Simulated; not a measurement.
What a trial cell of Cs₆SnAu relaxes into

Theory: DFT PBE, scalar-relativistic, plane waves, PAW. Cutoff 420 eV, Γ-centred k mesh, Gaussian smearing, no spin polarisation in the final step.

Cs₆SnAu was placed on the sites of a reported ZrTiF6 cell (Fm-3m, No. 225), with Sn in place of Zr, Au in place of Ti, Cs in place of F, at a guessed volume.

```
CELL_PARAMETERS angstrom
0.00000 5.97642 5.97642
5.97642 0.00000 5.97642
5.97642 5.97642 0.00000
ATOMIC_POSITIONS crystal
Cs 0.24318 0.24318 0.75682
Cs 0.75682 0.75682 0.24318
Cs 0.75682 0.24318 0.24318
Cs 0.24318 0.75682 0.75682
Cs 0.24318 0.75682 0.24318
Cs 0.75682 0.24318 0.75682
Sn 0.00000 0.00000 0.00000
Au 0.50000 0.50000 0.50000
```

Cell and atoms relax at zero pressure; the relaxation can't lower the symmetry of the start. After a coarse first stage the cell is made exact in the group found at 0.06 Å.

Formation energies are uncorrected and refer to the elements' standard structures at the same level.

Which crystal results?

It keeps Fm-3m (No. 225). Conventional cell: a = 14.810 Å. Cs has 1 Au at 3.65 Å and 1 Sn at 3.75 Å; around Sn lie 6 Cs at 3.75 Å; around Au lie 6 Cs at 3.65 Å.

```
Cs Sn Au
1.0
     0.00000    7.40483    7.40483
     7.40483    0.00000    7.40483
     7.40483    7.40483    0.00000
Cs Sn Au
6 1 1
Direct
  0.25354 0.25354 0.74646
  0.74646 0.74646 0.25354
  0.74646 0.25354 0.25354
  0.25354 0.74646 0.74646
  0.25354 0.74646 0.25354
  0.74646 0.25354 0.74646
  0.00000 0.00000 0.00000
  0.50000 0.50000 0.50000
```

What are its volume, energy, density and gap?

The volume per atom is 101.50 Å³. The density is 2.28 g/cm³, the energy over the elements is -0.07 eV/atom and the gap on the 6×6×6 mesh is 0 eV (a metal).

The final run used a 6×6×6 mesh on its 8-atom cell and 0.10 eV smearing. For metals, differences of a few meV/atom aren't resolved. Spin–orbit coupling is left out. Symmetry constrained the relaxation, so the result can be a saddle point. The steps took of the order of 6 core-minutes in all.